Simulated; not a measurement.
The calculation used DFT PBE, scalar-relativistic, plane waves, PAW. All cells share a 420 eV cutoff and Γ-centred k meshes spaced about 0.3 Å⁻¹ or finer (0.25 for metals, 2π included). No spin polarisation.

A search over trial structures of Ru2C5 gave this relaxed cell.

```cif
data_structure
_symmetry_space_group_name_H-M 'P-3m1'
_symmetry_Int_Tables_number 164
_cell_length_a 2.5341
_cell_length_b 2.5341
_cell_length_c 32.5368
_cell_angle_alpha 90.000
_cell_angle_beta 90.000
_cell_angle_gamma 120.000
_cell_volume 180.95
loop_
_atom_site_label
_atom_site_type_symbol
_atom_site_symmetry_multiplicity
_atom_site_Wyckoff_symbol
_atom_site_fract_x
_atom_site_fract_y
_atom_site_fract_z
_atom_site_occupancy
Ru1 Ru 2 d 0.66667 0.33333 0.96604 1
Ru2 Ru 2 d 0.33333 0.66667 0.89892 1
C1 C 2 d 0.33333 0.66667 0.50000 1
C2 C 2 c 0.00000 0.00000 0.62910 1
C3 C 2 d 0.66667 0.33333 0.62910 1
C4 C 2 d 0.66667 0.33333 0.75928 1
C5 C 2 d 0.33333 0.66667 0.75929 1
```

Task: Is this structure dynamically stable?

Result: As far as tested, yes. The phonons at Γ show no imaginary mode. (Phonon run: 12×12×1 k mesh, Gaussian smearing of 0.10 eV.) After random moves of the atoms it relaxes back. Other q points weren't tested. Ru on its first site is surrounded by 12 Ru at 2.53–2.65 Å; Ru on its second site has 9 Ru at 2.53–2.63 Å; C on its first site has 3 C at 1.46 Å; around C on its second site lie 3 C at 1.46 Å; 3 more sites not described.

No dispersion correction is applied, so the spacing and binding between layers, chains or molecules are poorly described. Phonons of metals hang on the k mesh and the smearing.

Wall-clock times, where recorded: PBE cell relaxation (14 atoms), 41 s on one thread; PBE phonon run, 6.4 min on 3 threads. They ran on Intel Xeon Platinum 8259CL (Skylake/Cascade Lake). Launch command of the longer: `dft run input.yaml --threads 3 --pin off --max-ram 7680MiB --backend cpu --events-out ev --progress --plain --runs-dir out`. This isn't a like-for-like benchmark. The hosts were shared, so the times are rough. The program was a development build.
